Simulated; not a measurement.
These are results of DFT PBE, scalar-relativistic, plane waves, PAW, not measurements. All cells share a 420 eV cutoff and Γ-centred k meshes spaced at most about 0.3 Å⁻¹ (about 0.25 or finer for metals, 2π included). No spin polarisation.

These are static total energies at zero pressure.

Problem. Which of these relaxed structures of BC₅ is the lowest in energy?
1.

```
B C
1.0
     1.98549   -2.18614    0.00000
     1.98549    2.18614    0.00000
     0.00000    0.00000    8.35720
B C
1 5
Direct
  0.50000 0.50000 0.00000
  0.15121 0.84879 0.00000
  0.84879 0.15121 0.00000
  0.66668 0.66668 0.50000
  0.33332 0.33332 0.50000
  0.00000 0.00000 0.50000
```

2.

```
B C
1.0
     3.61035    0.00000    0.00000
    -1.80518    3.12666    0.00000
     0.00000    0.00000    5.02978
B C
1 5
Direct
  0.00000 0.00000 0.00000
  0.32475 0.00000 0.50000
  0.00000 0.32475 0.50000
  0.67525 0.67525 0.50000
  0.00000 0.00000 0.70395
  0.00000 0.00000 0.29605
```

3.

```
B C
1.0
     2.61110    0.00000    0.00000
    -1.30555    2.26128    0.00000
     0.00000    0.00000   10.01320
B C
1 5
Direct
  0.00000 0.00000 0.00000
  0.66667 0.33333 0.93089
  0.00000 0.00000 0.58045
  0.66667 0.33333 0.50000
  0.00000 0.00000 0.41955
  0.66667 0.33333 0.06911
```

Solution. 1. The next of these, cell 2, lies 0.38 eV/atom higher. Forms: cell 1 Cmmm; cell 2 P-62m; cell 3 P-6m2. Counting C atoms around B (those within 1.25 times the shortest such distance or 1.15 times the sum of covalent radii): cell 1 has B 2; cell 2 has B 2; cell 3 has B 6. Cell 1 holds C–C chains (shortest 1.32 Å); cell 2 holds C–C units of three or more atoms (shortest 1.56 Å); cell 3 holds C–C nets (shortest 1.38 Å). All come from invented guesses. Even the lowest of the cells shown lies +1.60 eV/atom against the elements.

No dispersion correction is applied, so the spacing and binding between layers, chains or molecules are poorly described (Cmmm, P-62m, P-6m2), and this can change margins and order among such cells. In Cmmm, P-62m, P-6m2 an odd number of electrons in the primitive cell allows no gap without spin; a larger cell or a magnetic state could open one. Cells relaxed within their symmetry can be saddle points. Some types were kept out of the candidates beforehand, so the set may lack a known form.
